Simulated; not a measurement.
Theory: DFT PBE, scalar-relativistic, plane waves, PAW. All cells share a 420 eV cutoff and Γ-centred k meshes spaced at most about 0.3 Å⁻¹ (about 0.25 or finer for metals, 2π included). No spin polarisation.

All energies are static (0 K, no zero-point motion).

Compare these two cells of TiGe4, each relaxed at this level.

A.

```
Ti Ge
1.0
     3.56762    0.00000    0.00000
     0.00000    3.56762    0.00000
     0.00000    0.00000    7.66889
Ti Ge
1 4
Direct
  0.00000 0.00000 0.50000
  0.00000 0.00000 0.00000
  0.50000 0.50000 0.33486
  0.50000 0.50000 0.66514
  0.50000 0.50000 0.00000
```

B.

```
Ti Ge
1.0
     4.91241    0.00000    0.00000
     0.00000    4.91241    0.00000
     0.00000    0.00000    4.91241
Ti Ge
1 4
Direct
  0.00000 0.00000 0.00000
  0.50000 0.00000 0.00000
  0.00000 0.50000 0.00000
  0.00000 0.00000 0.50000
  0.50000 0.50000 0.50000
```

Question: Which form is favoured at zero pressure, and by what margin per atom?

Answer: A is lower, by 287 meV/atom. A has space group P4/mmm (No. 123), 19.5 Å³/atom and no gap on its mesh; B has space group Pm-3m (No. 221), 23.7 Å³/atom and no gap. Counting Ge atoms around Ti (those within 1.25 times the shortest such distance or 1.15 times the sum of covalent radii, 1.27 where that leaves under three), A has Ti 8 and B has Ti 6. A holds Ge–Ge bonds in all directions (shortest 2.52 Å); in B the shortest Ge–Ge distance is 3.47 Å. The denser one is the lower, and pressure would at first widen the difference. Even the lower one lies +0.17 eV/atom against the reference forms of the elements (uncorrected), so neither is stable at this level. Both come from invented guesses. The lowest form computed isn't among them: it has space group Im-3m (No. 229), 20.3 Å³/atom and lies 240 meV/atom below the best shown.

Cells relaxed within their symmetry can be saddle points. Some structure types and database cells were kept out of the candidates from the start, so a known form may be missing.
